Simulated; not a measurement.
Level of theory: DFT PBE, scalar-relativistic, plane waves, PAW. Cutoff 420 eV, Γ-centred meshes of about 0.25 Å⁻¹ or finer for metals and 0.3 Å⁻¹ for insulators (2π included), Gaussian smearing. No spin polarisation.

Relaxed structures of Zr2Pb2O3, with energies over the first row. Coordination counts O atoms around Pb and Zr (those within 1.25 times the shortest such distance or 1.15 times the sum of covalent radii; a plus sign parts nearer from farther groups; the shortest distance is added where it exceeds 1.18 times the sum of covalent radii).

| # | form | sites | V (Å³/atom) | coordination | ΔE (meV/atom) |
| --- | --- | --- | --- | --- | --- |
| 1 | P-3m1 | Zr 2d; Pb 2d; O 2d, 1a | 20.1 | Zr 3+3, Pb 3 from 4.1 Å | 0 |
| 2 | P4/mmm | Zr 2g; Pb 2h; O 1a, 2h | 18.7 | Zr 1+4, Pb 1 from 3.0 Å | 23 |

A further structure, relaxed alike:

```
Zr Pb O
1.0
    -4.41745    4.41745    4.41745
     4.41745   -4.41745    4.41745
     4.41745    4.41745   -4.41745
Zr Pb O
4 4 6
Direct
  0.42960 0.42960 0.42960
  0.07040 0.50000 0.00000
  0.00000 0.07040 0.50000
  0.50000 0.00000 0.07040
  0.50000 0.00000 0.65011
  0.65011 0.50000 0.00000
  0.00000 0.65011 0.50000
  0.84989 0.84989 0.84989
  0.25000 0.50004 0.25004
  0.50004 0.25004 0.25000
  0.99996 0.24996 0.75000
  0.75000 0.99996 0.24996
  0.25004 0.25000 0.50004
  0.24996 0.75000 0.99996
```

Q: Place it among the others.

A: It is the highest, 110 meV/atom above row 1, with space group I2_13 (No. 199) and 24.6 Å³/atom. Counting O atoms around Pb and Zr, this cell has Zr 3, Pb 3+3 from 3.3 Å and row 1 has Zr 3+3, Pb 3 from 4.1 Å. Zr is surrounded by 3 O at 1.95 Å and 1 Pb at 3.22 Å; Pb has 1 Zr at 3.22 Å, 3 O at 3.33 Å and 3 Pb at 3.36 Å; O has 2 Zr at 1.95 Å, 4 O at 3.12 Å and 2 Pb at 3.33 Å.

For metals, differences of a few meV/atom aren't resolved. Weakly bound directions are ill-defined at this level, which has no dispersion term (P-3m1), and this can change margins and order among such cells. These runs have no spin–orbit coupling, which can matter for Pb. Trial moments fell under 0.15 μB along the way in P-3m1, P4/mmm and I2_13; another start might hold them. Row 1 has imaginary phonons (to 193i cm⁻¹), so it is a saddle point at this level. Other cells relaxed within their symmetry can be saddle points.

Wall time of the runs, where recorded: PBE single point (3 runs, 7 to 14 atoms), 46 s to 2.5 min each on one thread; PBE cell relaxation (3 runs, 7 to 14 atoms), 62 s to 6.7 min each on one thread; PBE phonon run, 23 min on 3 threads. They ran on Intel Xeon at 2.5 GHz (Skylake/Cascade Lake). Launch command of the longest: `dft run input.yaml --threads 3 --pin off --max-ram 7680MiB --backend cpu --events-out ev --progress --plain --runs-dir out`. This isn't a like-for-like benchmark. The hosts were shared, so the times are rough. The program was a development build.
